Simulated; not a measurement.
**CaTiO3: the band gap up the ladder of functionals**

The task here is to estimate one member of a computed series from the others.

Program: an electronic-structure code. PAW datasets, plane waves. No spin polarisation and no zero-point or thermal motion.

### The cell

The cell was relaxed beforehand with r2SCAN.

The symmetry is Pm-3m (No. 221, cubic); a = 3.852 Å in the conventional setting, 11.43 Å³ an atom. Around Ca lie 12 O at 2.72 Å; around Ti lie 6 O at 1.93 Å; around O lie 2 Ti at 1.93 Å and 4 Ca at 2.72 Å.

Structure file:

```
Ca Ti O
1.0
     2.72377   -2.72381    0.00000
     2.72377    2.72381    0.00000
     0.00000    0.00000    3.85202
Ca Ti O
1 1 3
Direct
  0.50000 0.50000 0.00000
  0.00000 0.00000 0.50000
  0.00000 0.00000 0.00000
  0.00000 0.50000 0.50000
  0.50000 0.00000 0.50000
```

The first run:

Contents of input.yaml:

```yaml
crystal:
  lattice:
    - [2.723767827, -2.7238079259, 0.0]
    - [2.723767827, 2.7238079259, 0.0]
    - [0.0, 0.0, 3.8520214799]
  atoms:
    - { symbol: Ca, position: [0.5, 0.5, 0.0] }
    - { symbol: Ti, position: [0.0, 0.0, 0.5] }
    - { symbol: O, position: [0.0, 0.0, 0.0] }
    - { symbol: O, position: [0.0, 0.5, 0.5] }
    - { symbol: O, position: [0.5, 0.0, 0.5] }
kpoints:
  mp_grid: { grid: [6, 6, 6] }
  band_path:
    path:
      - [[0.0, 0.0, 0.0], [2.150220354596e-17, 0.4999998388227, 0.0], [0.4999998388769, 0.4999924779548, 0.0], [0.0, 0.0, 0.0], [0.4999998388769, 0.4999924779548, 0.5000003222462], [2.150220354596e-17, 0.4999998388227, 0.0]]
      - [[0.4999998388769, 0.4999924779548, 0.5000003222462], [0.4999998388769, 0.4999924779548, 0.0]]
    npoints: 10
hamiltonian:
  xc: pbe
scf:
  occupations: { method: fermi_dirac, width: 0.02 }
  n_extra_bands: 5
output:
  forces: true
  stress: true
  eigenvalues: true
  write_density: true
  write_potential: true
  elf: true
  volumetric_format: npy
```

Started as:

```
dft run input.yaml --threads 1 --pin off --max-ram 29491MiB --backend cpu --events-out ev --progress --plain --runs-dir out
```

Among the steps run: PBE band path; Single point with r2SCAN; HSE06 at the same geometry; Single point with PBE0; LDA; Single point with DDH-PBE0; LC-ωPBE.

One table of the session follows, with a row left open; its other results are not shown here.

| level | gap (eV) |
| --- | --- |
| PBE | 1.93 |
| r2SCAN | 2.32 |
| HSE06 | ? |
| PBE0 | 4.14 |
| LDA | 1.82 |
| DDH-PBE0 | 3.32 |
| LC-ωPBE | 8.69 |

Q: Estimate the row for HSE06 from the others.

**Answer.** gap (eV): 3.39. In the column «gap (eV)» it lies between DDH-PBE0 (3.32) and PBE0 (4.14).

Meshes: PBE 6×6×6, r2SCAN 6×6×6, HSE06 4×4×4, PBE0 4×4×4, LDA 6×6×6, DDH-PBE0 4×4×4, LC-ωPBE 4×4×4.

What this shows: The gap runs from 1.82 eV (LDA) to 8.69 eV (LC-ωPBE). Against HSE06, PBE is short by 1.46 eV, at 57 % of it, and r2SCAN 68 %. PBE0 lies 0.75 eV above HSE06, which differs from it by screening the long-range exchange.

Limits of these values: Warnings in the runs' records: near symmetry operations not taken, stress scf threshold loose, stress exchange threshold loose.

Cost: 7 timed runs behind this (inputs of 5 atoms) took 4.4 to 47 s of wall time each (median 26 s), on one thread of AMD EPYC 7R13 (Zen 3), plus one NVIDIA H100 GPU for 4 of the runs. Of these: LDA single point, 4.4 s on one thread; PBE band structure, 5.3 s on one thread; r2SCAN single point, 9.7 s on one thread; LC-wPBE single point, 26 s on one NVIDIA H100 GPU, with one thread; PBE0 single point, 35 s on one NVIDIA H100 GPU, with one thread; HSE06 single point, 42 s on one NVIDIA H100 GPU, with one thread. Each time covers all that its run computed. The hosts were shared with other jobs. The program was a development build.
